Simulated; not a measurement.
A relaxed cell of In3Sb2As is given with its symmetry left out. The cell was found from a structure generator's guess, not taken from experiment.

Method: DFT PBE, scalar-relativistic, plane waves, PAW. Cutoff 420 eV, Γ-centred mesh, Gaussian smearing, no spin polarisation.

```
In Sb As
1.0
     4.54776    0.00000    0.00000
     1.49929    5.92850    0.00000
     0.96691    2.83499    7.74496
In Sb As
3 2 1
Direct
  0.68033 0.69365 0.99337
  0.94326 0.46514 0.75107
  0.20917 0.07120 0.30265
  0.09118 0.98572 0.99742
  0.45158 0.57669 0.52491
  0.62448 0.33260 0.30559
```

Formation energies are uncorrected and refer to the elements' standard structures at the same level.

Q: What space group does it have?

A: P1 (No. 1). Conventional cell: a = 4.548 Å, b = 6.115 Å, c = 8.304 Å, α = 68.9°, β = 83.3°, γ = 75.8°. In on its first site is surrounded by 1 As at 2.77 Å, 2 Sb at 2.84–2.89 Å and 1 In at 2.84 Å; around In on its second site lie 1 In at 2.84 Å and 3 Sb at 2.86–2.88 Å; Sb on its first site has 4 In at 2.84–2.90 Å; around As lie 1 Sb at 2.68 Å and 3 In at 2.75–2.77 Å; 2 more sites not described.

Q: What is its formation energy per atom?

A: −0.024 eV/atom. The formation energy is too near zero to say whether this cell lies below the elements.

Q: Is it a metal?

A: No, the gap on the 8×6×6 mesh is 0.17 eV.

Q: From what recipe could a structure generator have reached it?

A: One such recipe: species swapped into a database cell of Ag3AuS2 (P1, No. 1). Other recipes can lead to the same cell.

The last run used an 8×6×6 mesh (in the run's order of axes) for its 6-atom cell and Gaussian smearing of 0.02 eV. Spin–orbit coupling, which can matter for Sb, is left out. Kohn–Sham gaps at this level usually fall short of measured ones. The missing spin–orbit coupling can work the other way here. The reference form of As is held partly by dispersion forces, which this level lacks. Small gaps are read on the mesh alone, and bands can cross between its points.

Time and hardware: of two of the runs behind this (inputs of 6 atoms; 1 unconverged or failed), the shorter lasted 2.9 min of wall time and the longer 4.6 min, on 1 to 4 threads of Arm Neoverse V1. Launch command of the longer: `dft run input.yaml --threads 1 --pin off --max-ram 2560MiB --backend cpu --events-out ev --progress --plain --runs-dir out`. The hosts were shared, so the times are rough. The program was a development build.
